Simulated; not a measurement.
Computed with DFT PBE, scalar-relativistic, plane waves, PAW. Settings: cutoff 420 eV, Γ-centred meshes spaced at most about 0.3 Å⁻¹, and about 0.25 Å⁻¹ or finer for metals (2π included), Gaussian smearing. Spin is collinear in cells that carry moments; the others ran without spin or lost their moments.

These are static total energies at zero pressure.

Two forms of Mg₃TiCu₄ were relaxed alike.

A. (parallel moments up to 0.6 μB)

```xyz
8
Lattice="4.1479 0.0000 0.0000 -2.0739 3.5921 0.0000 0.0000 0.0000 9.5310" Properties=species:S:1:pos:R:3 pbc="T T T"
Mg    2.0739    1.1974    4.7655
Mg    0.0000    2.3948    2.3019
Mg    0.0000    2.3948    7.2291
Ti    2.0739    1.1974    0.0000
Cu    0.0000    0.0000    1.1785
Cu    0.0000    0.0000    5.9623
Cu    0.0000    0.0000    3.5687
Cu    0.0000    0.0000    8.3525
```

B. (no moments)

```xyz
8
Lattice="6.3389 0.0000 0.0000 0.0000 6.3389 0.0000 0.0000 0.0000 3.0862" Properties=species:S:1:pos:R:3 pbc="T T T"
Mg    0.0000    0.0000    1.5431
Mg    3.1695    0.0000    1.5431
Mg    0.0000    3.1695    1.5431
Ti    3.1695    3.1695    1.5431
Cu    4.6647    4.6647    0.0000
Cu    1.6742    1.6742    0.0000
Cu    1.6742    4.6647    0.0000
Cu    4.6647    1.6742    0.0000
```

Question: Which form is favoured at zero pressure, and by what margin per atom?

Answer: B is lower, by 229 meV/atom. A has space group P-6m2 (No. 187), 17.8 Å³/atom and no gap on its mesh; B has space group P4/mmm (No. 123), 15.5 Å³/atom and no gap. Counting all near atoms (those within 1.25 times the shortest distance at each site; a plus sign parts nearer from farther groups; a slash parts the counts of unlike sites), A has Mg 6, Ti 6+6, Cu 2+6 and B has Mg 14/8+6, Ti 8+6, Cu 12. Their magnetic states differ too. The denser one is the lower, and pressure would at first widen the difference. Both come from invented guesses.

The magnetic state reached may not be the lowest. Cells relaxed within their symmetry can be saddle points. Some candidate types were left out of the draw beforehand, so a known form may be missing.
